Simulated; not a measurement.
Theory: DFT PBE, scalar-relativistic, plane waves, PAW. All cells share a 420 eV cutoff and Γ-centred k meshes spaced at most about 0.3 Å⁻¹ (about 0.25 or finer for metals, 2π included). No spin polarisation.

All energies are static (0 K, no zero-point motion).

Task: Order these relaxed structures of BeAu2S2 by energy, lowest first, with the energy over the lowest of them.
A.

Space group P6/mmm (No. 191). a = 4.338 Å, b = 4.338 Å, c = 7.489 Å, α = 90.00°, β = 90.00°, γ = 120.00°
```
atom  site  symmetry       x       y       z
  Be    1b     6/mmm  0.0000  0.0000  0.5000
   S    2d      -6m2  0.3333  0.6667  0.5000
  Au    2c      -6m2  0.3333  0.6667  0.0000
```

B.

Space group I4/mcm (No. 140). a = 8.742 Å, b = 8.742 Å, c = 5.076 Å, α = 90.00°, β = 90.00°, γ = 90.00°
| atom | site | symmetry | x | y | z |
| --- | --- | --- | --- | --- | --- |
| Be | 4a | 422 | 0.0000 | 0.0000 | 0.7500 |
| S | 8h | m.2m | 0.8562 | 0.3562 | 0.5000 |
| Au | 8h | m.2m | 0.8440 | 0.3440 | 0.0000 |

C.

Space group P4/mmm (No. 123). a = 4.321 Å, b = 4.321 Å, c = 4.910 Å, α = 90.00°, β = 90.00°, γ = 90.00°
| atom | site | symmetry | x | y | z |
| --- | --- | --- | --- | --- | --- |
| Be | 1d | 4/mmm | 0.5000 | 0.5000 | 0.5000 |
| S | 2e | mmm. | 0.0000 | 0.5000 | 0.5000 |
| Au | 2f | mmm. | 0.0000 | 0.5000 | 0.0000 |

Result: C (0 meV/atom), B (468 meV/atom), A (609 meV/atom). Counting S atoms around Au and Be (those within 1.25 times the shortest such distance or 1.15 times the sum of covalent radii; a plus sign parts nearer from farther groups; the shortest distance is added where it is long for a bond): C has Be 4, Au 2; B has Be 8 from 3.6 Å, Au 5; A has Be 6 from 2.5 Å, Au 2+6 from 3.7 Å. All come from invented guesses. The lowest form computed isn't among them: it has space group I4/mmm (No. 139), 21.8 Å³/atom and lies 121 meV/atom below the best shown. Even the lowest of the cells shown lies +0.14 eV/atom against the elements.

No dispersion correction is applied, so the spacing and binding between layers, chains or molecules are poorly described (P6/mmm), and this can change margins and order among such cells. Spin–orbit coupling, which can matter for Au, is left out. Cells relaxed within their symmetry can be saddle points. Some candidate types were left out of the draw beforehand, so a known form may be missing.
